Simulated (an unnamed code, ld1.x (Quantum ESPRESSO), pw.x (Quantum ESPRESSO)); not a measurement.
## vanadium (V): does the TM potential hold in the solid?

- Element: V (Z = 23)
- Generator: ld1.x (Quantum ESPRESSO) 7.5
- Type: norm-conserving Troullier–Martins (Kleinman–Bylander form)
- Functional: PBEsol
- Relativity: scalar-relativistic
- Frozen core: [Ar]
- Valence charge: 5
- Reference configuration: 3d3 4s2 4p0
- Partial waves: 4p (bound, empty): rc 2.45 bohr; 3d (bound): rc 2.10 bohr; 4s (bound): rc 2.40 bohr
- Local potential: the s channel
- Core correction: none

Atomic tests: cutoffs needed: 55 Ry and 70 Ry (the cutoffs (Ry, on a coarse ladder) from which the occupation-weighted sum of valence levels, in a spherical-Bessel basis at the reference potential, stays within 10 and 1 mRy of its value at 400 Ry); ghost test: no extra level below or beside the all-electron valence levels (p, d, s, f tested) (spherical-Bessel basis up to 400 Ry, 20 bohr box); configuration tests: 1 of 7 tests not solved or not reliable.

Crystal test: fcc V in pw.x 7.5, no spin, 15³ k-points, Fermi–Dirac smearing 0.01 Ry, cutoffs 85/340 Ry. The reference is all-electron LAPW (unnamed code) with the same functional, mesh and smearing; V0 and B0 come from Birch–Murnaghan fits to the pressures at five volumes. Errors are pseudo minus all-electron; Δ is the rms difference of the E(V) curves that follow from these fits, minima aligned, over ±6 % about the mean V0. Mesh and smearing are coarse, so the numbers serve the comparison and aren't converged zero-temperature values; the lattice is a test structure that the element need not adopt.

```tsv
V (Å³/atom)	P all-electron (GPa)	P pseudo (GPa)
12.769	10.32	32.46
13.105	4.72	25.22
13.441	-0.24	18.76
13.777	-4.64	12.98
14.113	-8.53	7.83
```

All-electron: a0 = 3.773 Å (V0 = 13.42 Å³/atom), B0 = 187.5 GPa.

Pseudopotential: mean pressure error (GPa): +19.12. The pressure does not cross zero within the volumes sampled, so no fit is given. This is a poor potential for the solid. Atomic configuration tests: 1 of 7 tests not solved or not reliable.

At the middle volume, how do free energy and pressure move when the wave cutoff is lowered (ecutrho kept at four times it)?

| cutoff (Ry) | shift of F (meV/atom) | shift of P (GPa) |
| --- | --- | --- |
| 38 | +2451.9 | -134.23 |
| 51 | +130.5 | -13.16 |
| 68 | +2.0 | +0.09 |

The run at the middle volume (120 k-points, 7 iterations) took about 13 s on one core of a shared host (Neoverse-V2, 96 threads, 371 GiB, load 45).
